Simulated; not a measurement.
Method: DFT PBE, scalar-relativistic, plane waves, PAW. All cells share a 420 eV cutoff and Γ-centred k meshes spaced about 0.3 Å⁻¹ or finer (0.25 for metals, 2π included). Collinear spin where magnetic atoms keep a moment.

Relaxed structures of Sr₂NiS₃, with energies over the first row. Coordination counts S atoms around Ni and Sr (those within 1.25 times the shortest such distance or 1.15 times the sum of covalent radii; a plus sign parts nearer from farther groups; a slash parts the counts of unlike sites).

| # | form | sites | V (Å³/atom) | coordination | ΔE (meV/atom) | moments |
| --- | --- | --- | --- | --- | --- | --- |
| 1 | Cmmm | Sr 4j; Ni 2b; S 4i, 2c | 24.0 | Sr 6, Ni 4 | 0 | ferromagnetic moments up to 0.2 μB |
| 2 | P4mm | Sr 1a, 1b; Ni 1b; S 1a, 1b, 1a | 25.5 | Sr 4/5+1, Ni 1 | 249 | ferromagnetic moments up to 1.2 μB |

A further structure, relaxed alike (ferromagnetic moments up to 0.2 μB):

```
Sr Ni S
1.0
     4.35794    0.00000    0.00000
     0.00000    4.35794    0.00000
     0.00000    0.00000    7.64117
Sr Ni S
2 1 3
Direct
  0.50000 0.50000 0.26895
  0.50000 0.50000 0.73105
  0.00000 0.00000 0.00000
  0.00000 0.50000 0.00000
  0.50000 0.00000 0.00000
  0.00000 0.00000 0.50000
```

Task: Place it among the others.

Result: It falls between rows 1 and 2, 175 meV/atom above row 1, with space group P4/mmm (No. 123) and 24.2 Å³/atom. Counting S atoms around Ni and Sr, this cell has Sr 4+4, Ni 4 and row 1 has Sr 6, Ni 4. Sr is surrounded by 4 S at 3.00 Å, 1 Sr at 3.53 Å and 4 S at 3.55 Å; Ni is surrounded by 4 S at 2.18 Å, 8 Sr at 3.70 Å and 2 S at 3.82 Å; S on a site of symmetry mmm has 2 Ni at 2.18 Å and 4 Sr at 3.00 Å; around S on a site of symmetry 4/mmm lie 8 Sr at 3.55 Å and 2 Ni at 3.82 Å.

No Hubbard U is applied to the 3d shell of Ni. The magnetic state reached may not be the lowest. Cells relaxed within their symmetry can be saddle points. Some structure types and database cells were kept out of the candidates from the start, so a known form may be missing.

Cost: 3 of the runs behind this (PBE cell relaxation; inputs of 6 atoms) needed 8.9 to 16 min of wall time each, on one thread of Intel Xeon at 2.5 GHz (Skylake/Cascade Lake). Launch command: `dft run input.yaml --threads 1 --pin off --max-ram 2560MiB --backend cpu --events-out ev --progress --plain --runs-dir out`. The hosts were shared, so the times are rough. The program was a development build.
